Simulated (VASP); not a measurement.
# AlIn7As8 (F-43m) in VASP: notebook, part 2 of 2

VASP 6.6.1. The steps go on from the part before.

**3. Relaxation of cell and atoms, PBEsol**

This run uses another cell than the first one, of 27.52 Å³/atom, 1.025 times its volume.

File INCAR:

```
SYSTEM = AlIn7As8
PREC = Accurate
ENCUT = 600
EDIFF = 1E-7
ISMEAR = 0
SIGMA = 0.03
LREAL = .False.
LASPH = .True.
NELM = 80
ALGO = Normal
ISIF = 3
LWAVE = .False.
LCHARG = .False.
GGA = PS
IBRION = 2
NSW = 90
EDIFFG = -0.005
KPAR = 4
```

File KPOINTS:

```
regular mesh
0
Gamma
  6 6 6
  0 0 0
```

File POSCAR:

```
AlIn7As8                                
1.0
   -6.0385218449      0.0000000000      6.0385218449
   -6.0385218449     -6.0385218449     -0.0000000000
   -0.0000000000     -6.0385218449      6.0385218449
  Al              In              As            
     1     7     8
Direct
     0.0000000000000000    0.5000000000000000    0.0000000000000000
     0.0006734049260147    0.9993265950739854    0.0006734049260147
     0.0006734049260147    0.5006734049260146    0.4993265950739852
     0.0006734049260147    0.9993265950739854    0.4993265950739852
     0.4993265950739852    0.5006734049260146    0.0006734049260147
     0.4993265950739852    0.9993265950739854    0.0006734049260147
     0.4993265950739852    0.5006734049260146    0.4993265950739852
     0.5000000000000000    0.0000000000000000    0.5000000000000000
     0.1199450789503985    0.1401647631488044    0.1199450789503985
     0.1199450789503985    0.6199450789503985    0.1199450789503985
     0.1250720951973195    0.1249759682675602    0.6249759682675602
     0.1199450789503985    0.6199450789503985    0.6401647631488042
     0.6249759682675602    0.1249759682675602    0.1250720951973195
     0.6401647631488042    0.6199450789503985    0.1199450789503985
     0.6249759682675602    0.1249759682675602    0.6249759682675602
     0.6249759682675602    0.6250720951973195    0.6249759682675602
```

Potentials or basis: VASP PAW PBE potentials, release 64 (Al, In_d, As).

The run is started by

```console
$ cat potpaw_PBE.64/Al/POTCAR potpaw_PBE.64/In_d/POTCAR potpaw_PBE.64/As/POTCAR > POTCAR
$ mpirun -np 4 vasp_std > vasp.out
```

OUTCAR:

```text
SYSTEM = AlIn7As8
   PREC = Accurate
   ENCUT = 600
   EDIFF = 1E-7
   ISMEAR = 0
   LREAL = .False.
   LASPH = .True.
   NELM = 80
   ISIF = 3
   GGA = PS
   IBRION = 2
   NSW = 90
   EDIFFG = -0.005

 ion  position               nearest neighbor table
   1  0.000  0.500  0.000-   9 2.51  12 2.51  14 2.51  10 2.51
   2  0.001  0.999  0.001-  11 2.62  13 2.62  10 2.65   9 2.65
   3  0.001  0.501  0.499-  11 2.62  16 2.62  10 2.65  12 2.65
   4  0.001  0.999  0.499-  15 2.62  11 2.62  12 2.65   9 2.65
   5  0.499  0.501  0.001-  13 2.62  16 2.62  10 2.65  14 2.65
   6  0.499  0.999  0.001-  15 2.62  13 2.62  14 2.65   9 2.65
[... 8 lines left out ...]
  15  0.625  0.125  0.625-   8 2.61   6 2.62   7 2.62   4 2.62
  16  0.625  0.625  0.625-   8 2.61   5 2.62   3 2.62   7 2.62

  LATTYP: Found a face centered cubic cell.
 ALAT       =    12.0770436898

  Lattice vectors:

 A1 = (  -6.0385218449,   0.0000000000,   6.0385218449)
 A2 = (  -6.0385218449,  -6.0385218449,   0.0000000000)
 A3 = (   0.0000000000,  -6.0385218449,   6.0385218449)

Analysis of symmetry for initial positions (statically):
=====================================================================
 Subroutine PRICEL returns:
 Original cell was already a primitive cell.

 Routine SETGRP: Setting up the symmetry group for a
 face centered cubic supercell.

 Subroutine GETGRP returns: Found 24 space group operations
 (whereof  4 operations were pure point group operations)
 out of a pool of 48 trial point group operations.

The static configuration has the point symmetry C_2v.
 The point group associated with its full space group is T_d .

Analysis of symmetry for dynamics (positions and initial velocities):
=====================================================================
 Subroutine PRICEL returns:
 Original cell was already a primitive cell.

 Routine SETGRP: Setting up the symmetry group for a
 face centered cubic supercell.

 Subroutine GETGRP returns: Found 24 space group operations
 (whereof  4 operations were pure point group operations)
 out of a pool of 48 trial point group operations.

The dynamic configuration has the point symmetry C_2v.
 The point group associated with its full space group is T_d .

 Subroutine INISYM returns: Found 24 space group operations
 (whereof  4 operations are pure point group operations),
 and found     1 'primitive' translations

----------------------------------------------------------------------------------------

                                     Primitive cell

  volume of cell :     440.3743

  direct lattice vectors                    reciprocal lattice vectors
[... 152 lines left out ...]
  ext. energy  EPLUGINS =         0.00000000
  ---------------------------------------------------
  free energy    TOTEN  =       -69.37965952 eV

  energy without entropy =      -69.37944441  energy(sigma->0) =      -69.37955196

------------------------ aborting loop because EDIFF is reached ----------------------------------------

  FORCE on cell =-STRESS in cart. coord.  units (eV):
  Direction    XX          YY          ZZ          XY          YZ          ZX
  --------------------------------------------------------------------------------------
  -------------------------------------------------------------------------------------
  Total       -0.0398208     -0.0398208     -0.0398208      0.0000000      0.0000000      0.0000000
  in kB       -0.1448769     -0.1448769     -0.1448769      0.0000000      0.0000000      0.0000000
  external PRESSURE =      -0.1448769 kB  Pullay stress =       0.0000000 kB

 VOLUME and BASIS-vectors are now :
 -----------------------------------------------------------------------------
  energy-cutoff  :      600.00
  volume of cell :      440.37
      direct lattice vectors                 reciprocal lattice vectors
    -6.038521845  0.000000000  6.038521845    -0.082801721  0.082801721  0.082801721
    -6.038521845 -6.038521845  0.000000000    -0.082801721 -0.082801721 -0.082801721
     0.000000000 -6.038521845  6.038521845     0.082801721 -0.082801721  0.082801721

 POSITION                                       TOTAL-FORCE (eV/Angst)
 -----------------------------------------------------------------------------------
     -3.01926     -3.01926      0.00000        -0.000000     -0.000000      0.000000
     -6.03852     -6.03852      0.00813        -0.000000     -0.000000     -0.001491
     -3.02739     -6.03852      3.01926         0.001491     -0.000000      0.000000
     -6.03852     -9.04965      3.01926        -0.000000     -0.001491      0.000000
     -6.03852     -3.02739      3.01926        -0.000000      0.001491      0.000000
     -9.04965     -6.03852      3.01926        -0.001491     -0.000000      0.000000
[... 8 lines left out ...]
     -4.52860     -4.52860      7.54786        -0.003921     -0.003921      0.003921
     -7.54844     -7.54844      7.54786         0.003921      0.003921      0.003921
 -----------------------------------------------------------------------------------
    total drift:                                0.000001      0.000001     -0.000001

  FREE ENERGIE OF THE ION-ELECTRON SYSTEM (eV)
  ---------------------------------------------------
  free  energy   TOTEN  =       -69.3796595166 eV

  energy  without entropy=      -69.3794444122  energy(sigma->0) =      -69.37955196

--------------------------------------- Ionic step        2  -------------------------------------------

 number of electron     133.9999986 magnetization

 Free energy of the ion-electron system (eV)
  ---------------------------------------------------
  ext. energy  EPLUGINS =         0.00000000
  ---------------------------------------------------
  free energy    TOTEN  =       -69.37967164 eV

  energy without entropy =      -69.37945653  energy(sigma->0) =      -69.37956409

 E-fermi :   4.1350     XC(G=0):  -9.2017

 val. band max:        4.1258793739   @ k =   0.0000   0.0000   0.0000
 cond. band min:       4.9478009782   @ k =   0.1667   0.0000   0.0000
 fundamental gap:      0.8219216043
 Fermi energy:         4.1350393146

 k-point     1 :       0.0000    0.0000    0.0000
  band No.  band energies     occupation
      1     -10.2844      2.00000
      2     -10.2844      2.00000
      3     -10.2844      2.00000
      4     -10.2464      2.00000
      5     -10.1926      2.00000
      6     -10.1926      2.00000
[... 1301 lines left out ...]
     78       7.9446      0.00000
     79       8.0770      0.00000
 [bands above 79 left out]

------------------------ aborting loop because EDIFF is reached ----------------------------------------

  FORCE on cell =-STRESS in cart. coord.  units (eV):
  Direction    XX          YY          ZZ          XY          YZ          ZX
  --------------------------------------------------------------------------------------
  -------------------------------------------------------------------------------------
  Total        0.0217620      0.0217620      0.0217620     -0.0000000      0.0000000      0.0000000
  in kB        0.0792033      0.0792033      0.0792033     -0.0000000      0.0000000      0.0000000
  external PRESSURE =       0.0792033 kB  Pullay stress =       0.0000000 kB

 VOLUME and BASIS-vectors are now :
 -----------------------------------------------------------------------------
  energy-cutoff  :      600.00
  volume of cell :      440.22
      direct lattice vectors                 reciprocal lattice vectors
    -6.037796821  0.000000000  6.037796821    -0.082811664  0.082811664  0.082811664
    -6.037796821 -6.037796821 -0.000000000    -0.082811664 -0.082811664 -0.082811664
    -0.000000000 -6.037796821  6.037796821     0.082811664 -0.082811664  0.082811664

 POSITION                                       TOTAL-FORCE (eV/Angst)
 -----------------------------------------------------------------------------------
     -3.01890     -3.01890     -0.00000        -0.000000      0.000000      0.000000
     -6.03780     -6.03780      0.00806        -0.000000      0.000000      0.000386
     -3.02696     -6.03780      3.01890        -0.000386      0.000000      0.000000
     -6.03780     -9.04864      3.01890        -0.000000      0.000386      0.000000
     -6.03780     -3.02696      3.01890        -0.000000     -0.000386      0.000000
     -9.04864     -6.03780      3.01890         0.000386      0.000000      0.000000
[... 8 lines left out ...]
     -4.52825     -4.52825      7.54714        -0.001756     -0.001756      0.001756
     -7.54735     -7.54735      7.54714         0.001756      0.001756      0.001756
 -----------------------------------------------------------------------------------
    total drift:                                0.000001      0.000001     -0.000001

  FREE ENERGIE OF THE ION-ELECTRON SYSTEM (eV)
  ---------------------------------------------------
  free  energy   TOTEN  =       -69.3796716441 eV

  energy  without entropy=      -69.3794565335  energy(sigma->0) =      -69.37956409

 reached required accuracy - stopping structural energy minimisation
```

Wall time 12 min (4 MPI ranks of Intel Xeon Platinum 8488C (Sapphire Rapids), shared host); peak memory 1.1 GiB.

What came out:

```
Free energy                            : -69.3797 eV
Relaxed volume                         : 27.51 Å³/atom
Relaxed cell                           : a = 8.539 Å, b = 8.539 Å, c = 8.539 Å, α = 60.00°, β = 60.00°, γ = 60.00°
Space group after relaxing (to 0.05 Å) : F-43m (No. 216)
Energy gained by relaxing              : 0.0 meV/atom
Ionic steps                            : 2
Pressure after relaxing                : 0.0 GPa
Largest force after relaxing           : 0.003 eV/Å
Band gap on the k mesh                 : none (metal or under the smearing width)
```

Forces in eV/Å, atoms in the order of the input:
```
Al   0.000  0.000  0.000
In   0.000  0.000  0.000
In   0.000  0.000  0.000
In   0.000  0.000  0.000
In   0.000  0.000  0.000
In   0.000  0.000  0.000
In   0.000  0.000  0.000
In   0.000  0.000  0.000
As  -0.001 -0.001 -0.001
As   0.001  0.001 -0.001
As   0.002 -0.002 -0.002
As   0.001 -0.001  0.001
As  -0.002  0.002 -0.002
As  -0.001  0.001  0.001
As  -0.002 -0.002  0.002
As   0.002  0.002  0.002
```

Final structure:
```cif
data_structure
_symmetry_space_group_name_H-M 'P 1'
_symmetry_Int_Tables_number 1
_cell_length_a 8.5387
_cell_length_b 8.5387
_cell_length_c 8.5387
_cell_angle_alpha 60.000
_cell_angle_beta 60.000
_cell_angle_gamma 60.000
_cell_volume 440.22
loop_
_atom_site_label
_atom_site_type_symbol
_atom_site_fract_x
_atom_site_fract_y
_atom_site_fract_z
_atom_site_occupancy
Al1 Al 0.00000 0.50000 0.00000 1
In1 In 0.00067 0.99933 0.00067 1
In2 In 0.00067 0.50067 0.49933 1
In3 In 0.00067 0.99933 0.49933 1
In4 In 0.49933 0.50067 0.00067 1
In5 In 0.49933 0.99933 0.00067 1
In6 In 0.49933 0.50067 0.49933 1
In7 In 0.50000 0.00000 0.50000 1
As1 As 0.11994 0.14019 0.11994 1
As2 As 0.11994 0.61994 0.11994 1
As3 As 0.12503 0.12499 0.62499 1
As4 As 0.11994 0.61994 0.64019 1
As5 As 0.62499 0.12499 0.12503 1
As6 As 0.64019 0.61994 0.11994 1
As7 As 0.62499 0.12499 0.62499 1
As8 As 0.62499 0.62503 0.62499 1
```

Caveat: the PAW data sets were made with another functional, which shifts forces and pressure a little.
